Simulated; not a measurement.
Structure: PbS, NiAs type, at its r2SCAN minimum. The symmetry is P6_3/mmc (No. 194, hexagonal); conventional cell a = 4.123 Å, c = 7.334 Å, 27.00 Å³ an atom. Pb has 6 S at 3.00 Å; S has 6 Pb at 3.00 Å.

```cif
data_structure
_symmetry_space_group_name_H-M 'P6_3/mmc'
_symmetry_Int_Tables_number 194
_cell_length_a 4.1235
_cell_length_b 4.1235
_cell_length_c 7.3337
_cell_angle_alpha 90.000
_cell_angle_beta 90.000
_cell_angle_gamma 120.000
_cell_volume 107.99
loop_
_atom_site_label
_atom_site_type_symbol
_atom_site_symmetry_multiplicity
_atom_site_Wyckoff_symbol
_atom_site_fract_x
_atom_site_fract_y
_atom_site_fract_z
_atom_site_occupancy
Pb1 Pb 2 a 0.00000 0.00000 0.00000 1
S1 S 2 c 0.33333 0.66667 0.25000 1
```

3 runs of the program on this cell differ in the functional (and in the settings that go with it). Levels are in eV from each run's valence top; v1 is the last filled band, c1 the first empty one.

Run A, mean stress -0.1 GPa (compression positive):
```tsv
point	v4	v3	v2	v1	c1	c2
Γ	-2.79	-2.31	-2.31	0.00	0.90	4.19
M	-4.03	-2.47	-2.27	-1.40	0.95	2.73
K	-4.57	-4.37	-4.37	-0.37	3.77	3.77
A	-2.55	-2.55	-2.04	-2.04	3.47	3.47
L	-3.47	-3.47	-3.39	-3.39	3.49	3.49
H	-2.88	-2.88	-2.69	-2.69	1.29	1.29
```

Run B, mean stress -3.6 GPa (compression positive):
```tsv
point	v4	v3	v2	v1	c1	c2
Γ	-2.07	-1.62	-1.62	0.00	0.17	3.05
M	-3.21	-1.77	-1.68	-1.01	0.04	1.72
K	-3.73	-3.59	-3.59	-0.07	2.69	2.69
A	-1.84	-1.84	-1.64	-1.64	2.42	2.42
L	-2.80	-2.80	-2.63	-2.63	2.45	2.45
H	-2.18	-2.18	-2.15	-2.15	0.38	0.38
```

Run C, mean stress -0.1 GPa (compression positive):
```tsv
point	v4	v3	v2	v1	c1	c2
Γ	-2.71	-2.25	-2.25	0.00	0.33	3.54
M	-3.93	-2.42	-2.23	-1.35	0.36	2.11
K	-4.45	-4.27	-4.27	-0.35	3.12	3.12
A	-2.48	-2.48	-1.99	-1.99	2.85	2.85
L	-3.38	-3.38	-3.30	-3.30	2.86	2.86
H	-2.81	-2.81	-2.63	-2.63	0.70	0.70
```

**Question.** Match the runs to LDA, HSE06, PBE0.

**Answer.** A is PBE0, B is LDA, C is HSE06. In order of the gap: LDA 0.04, HSE06 0.33, PBE0 0.90 eV.

The calculation is spin-unpolarised, and the structure need not be a phase that has been made.

Spin-orbit coupling is left out; in compounds of Pb, Bi, Tl or Hg it can lower a gap by up to about 1 eV, split its edges or invert the bands.

The stress of a hybrid is loosely converged in these runs.

Gaps or overlaps of about a tenth of an eV are at the limit of these meshes: between the points read a gap can be smaller or closed.

The meshes of the hybrids are coarse, so their gaps aren't converged to the digits shown.

Wall times with 4 atoms in the input: LDA single point, 5 s; PBE band structure, 6.7 s; r2SCAN relaxation, 16 s; PBE relaxation, 39 s; PBE0 single point, 82 s; HSE06 single point, 82 s. They ran on 2 threads of Arm Neoverse V1. Launch command: `dft run input.yaml --threads 2 --pin off --max-ram 2211MiB --backend cpu --events-out ev --progress --plain --runs-dir out`. Each time covers all that its run computed. The hosts were shared, so the times are rough. The program was a development build.
